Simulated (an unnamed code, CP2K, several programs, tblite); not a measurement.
Energy against volume for SrO (CsCl type), at fixed shape and fractional coordinates, computed by several methods (PBE and r2SCAN, where shown, with plane waves in the unnamed code); the cell shown is that of r2SCAN. Space group Pm-3m (No. 221), cubic; conventional cell a = 3.103 Å, 14.94 Å³ an atom. Sr has 8 O at 2.69 Å; O has 8 Sr at 2.69 Å. All values are calculated for a non-magnetic cell, which may be hypothetical. Energies count from each curve's lowest point; fits are third-order Birch-Murnaghan.

```
Sr O
1.0
     3.10287    0.00000    0.00000
     0.00000    3.10287    0.00000
     0.00000    0.00000    3.10287
Sr O
1 1
Cartesian
  0.0000 0.0000 0.0000
  1.5514 1.5514 1.5514
```

**Question.** r2SCAN, on the shape of its own relaxed cell, gives
```tsv
V (Å³/atom)	E (meV/atom)
14.041	19.10
14.489	4.50
14.937	0.00
15.385	4.01
15.833	15.28
```
What equilibrium volume and bulk modulus follow?

**Answer.** V₀ = 14.94 Å³ an atom and B₀ = 102 GPa.

**Question.** PBE/DZVP (CP2K), on the shape of the cell shown, gives
```
V (Å³/atom)  E (meV/atom)
     13.144        149.37
     14.041         55.74
     14.937          9.50
     15.833          0.00
     16.729         17.39
```
What equilibrium volume and bulk modulus follow?

**Answer.** V₀ = 15.67 Å³ an atom and B₀ = 90 GPa.

PBE/SZV (CP2K), on the shape of the cell shown:
```tsv
V (Å³/atom)	E (meV/atom)
13.144	958.88
14.041	619.00
14.937	355.83
15.833	154.43
16.729	0.00
```
The lowest point is an end point, so the minimum isn't bracketed.

PBE, on the shape of its own relaxed cell:

| V (Å³/atom) | E (meV/atom) |
| --- | --- |
| 14.462 | 17.21 |
| 14.923 | 4.14 |
| 15.385 | 0.00 |
| 15.846 | 3.67 |
| 16.308 | 13.72 |

V₀ = 15.39 Å³ an atom and B₀ = 88 GPa.

GFN2-xTB (tblite), on the shape of the cell shown, as a cluster of 54 atoms at the zone centre:

| V (Å³/atom) | E (meV/atom) |
| --- | --- |
| 13.144 | 159.62 |
| 14.041 | 54.75 |
| 14.937 | 7.80 |
| 15.833 | 0.00 |
| 16.729 | 16.66 |

This method gives a far smaller gap than DFT in a full basis, or none.
V₀ = 15.62 Å³ an atom and B₀ = 85 GPa.

Wall-clock times, where recorded: PBE single point in the unnamed code (5 runs, 2 atoms), 0.42 to 0.43 s each on 2 threads; r2SCAN single point in the unnamed code (5 runs, 2 atoms), 0.96 to 1 s each on 2 threads. They ran on Arm Neoverse V1. Each time covers all that its run computed. The hosts were shared, so the times are rough. The unnamed code was a development build.
